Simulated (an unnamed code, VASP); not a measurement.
**One calculation of YH3O3, two programs**

INCAR

```
SYSTEM = YH3O3
  ALGO = Fast
  EDIFF = 1E-8
  ENCUT = 520
  GGA = PE
  GGA_COMPAT = .FALSE.
  ISIF = 2
  ISMEAR = -1
  LASPH = .TRUE.
  LCHARG = .FALSE.
  LEFG = .TRUE.
  LMAXMIX = 4
  LNONCOLLINEAR = .TRUE.
  LORBIT = 11
  LORBMOM = .TRUE.
  LREAL = .FALSE.
  LSORBIT = .TRUE.
  LWAVE = .FALSE.
  MAGMOM = 0 0 0 0 0 0 0 0 0 0 0 0 0 0 0 0 0 0 0 0 0 0 0 0 0 0 0 0 0 0 0 0 0 0 0 0 0 0 0 0 0 0
  NBANDS = 88
  NELM = 150
  PREC = Accurate
  SIGMA = 0.02
```

The input KPOINTS:

```
k-points
0
G
  5 5 7
  0 0 0
```

The input POSCAR:

```
YH3O3
1.0
    6.2610021421      0.0000000000      0.0000000000
   -3.1305010710      5.4221869082      0.0000000000
    0.0000000000      0.0000000000      3.5440000000
Y H O
2 6 6
Direct
    0.3333333333      0.6666666667      0.2500000000
    0.6666666667      0.3333333333      0.7500000000
    0.2753696155      0.1351330996      0.2500000000
    0.1402365159      0.2753696155      0.7500000000
    0.8648669004      0.1402365159      0.2500000000
    0.7246303845      0.8648669004      0.7500000000
    0.8597634841      0.7246303845      0.2500000000
    0.1351330996      0.8597634841      0.7500000000
    0.3947375594      0.3102946984      0.2500000000
    0.0844428610      0.3947375594      0.7500000000
    0.6897053016      0.0844428610      0.2500000000
    0.6052624406      0.6897053016      0.7500000000
    0.9155571390      0.6052624406      0.2500000000
    0.3102946984      0.9155571390      0.7500000000
```

Input for the unnamed code:

```yaml
crystal:
  lattice:
    - [6.2610021421, 0.0, 0.0]
    - [-3.130501071, 5.4221869082, 0.0]
    - [0.0, 0.0, 3.544]
  atoms:
    - { symbol: "Y", position: [0.3333333333, 0.6666666667, 0.25] }
    - { symbol: "Y", position: [0.6666666667, 0.3333333333, 0.75] }
    - { symbol: H, position: [0.2753696155, 0.1351330996, 0.25] }
    - { symbol: H, position: [0.1402365159, 0.2753696155, 0.75] }
    - { symbol: H, position: [0.8648669004, 0.1402365159, 0.25] }
    - { symbol: H, position: [0.7246303845, 0.8648669004, 0.75] }
    - { symbol: H, position: [0.8597634841, 0.7246303845, 0.25] }
    - { symbol: H, position: [0.1351330996, 0.8597634841, 0.75] }
    - { symbol: O, position: [0.3947375594, 0.3102946984, 0.25] }
    - { symbol: O, position: [0.084442861, 0.3947375594, 0.75] }
    - { symbol: O, position: [0.6897053016, 0.084442861, 0.25] }
    - { symbol: O, position: [0.6052624406, 0.6897053016, 0.75] }
    - { symbol: O, position: [0.915557139, 0.6052624406, 0.25] }
    - { symbol: O, position: [0.3102946984, 0.915557139, 0.75] }
kpoints:
  mp_grid: { grid: [5, 5, 7] }
scf:
  occupations: { method: fermi_dirac, width: 0.02 }
hamiltonian:
  xc: pbe
  pseudopotentials: { kind: paw_fr }
output:
  forces: true
  stress: true
  populations: true
  efg:
    quadrupole_moments_barn: { H: 0.00285783, O: -0.02558 }
    contact_densities: true
  write_density: true
  write_potential: true
  elf: true
  volumetric_format: npy
magnetization:
  noncollinear: true
  spin_orbit: true
```

Alike in both runs: task electric field gradients; functional PBE; k mesh 5 × 5 × 7; occupations fermi-dirac, width 0.02 eV; non-collinear spin, spin-orbit coupling.

|  | VASP | unnamed code |
| --- | --- | --- |
| version | VASP 6.6.1 | unnamed code |
| potentials or method | VASP PAW PBE potentials, release 64 (Y_sv, H, O) | plane-wave PAW |
| plane-wave cutoff (eV) | 520 | 420 |
| valence electrons in the cell | 64 | 64 |

|  | VASP | unnamed code | unnamed code less VASP |
| --- | --- | --- | --- |
| gap on the k mesh at the Fermi level (eV) | 3.82 | 3.86 | +0.037 |
| pressure (GPa) | 2.4 | 2.3 | -0.07 |
| largest component of the traceless stress (GPa) | 0.74 | 0.45 | -0.288 |
| rms of the force components (eV/Å) | 0.063 | 0.003 | -0.0605 |
| net moment per atom (μB) | 0.00 | 0.00 | 0.000 |
| Vzz of the field gradient on the site that differs most (V/Å²) | -38.2 | -42.5 | -4.24 |

Atom by atom the forces differ by 0.064 eV/Å (rms over components). With one functional, cell and mesh, what is left measures potentials, basis and numerics.

Cost of the runs:

|  | unnamed code | VASP |
| --- | --- | --- |
| wall time | 41 s | not given |
| run on | 1 thread | 1 core |
| processor | Intel Xeon Platinum 8488C (Sapphire Rapids) | AMD EPYC 9R45 (Zen 5) |
| launch command | `dft run input.yaml --threads 1 --pin off --max-ram 2560MiB --backend cpu --events-out ev --progress --plain --runs-dir out` | `mpirun -np 1 vasp_ncl > vasp.out` |

Each time is that of a single run on a host shared with other jobs, which can slow it. A run may also have computed things that aren't shown. The unnamed code was a development build.
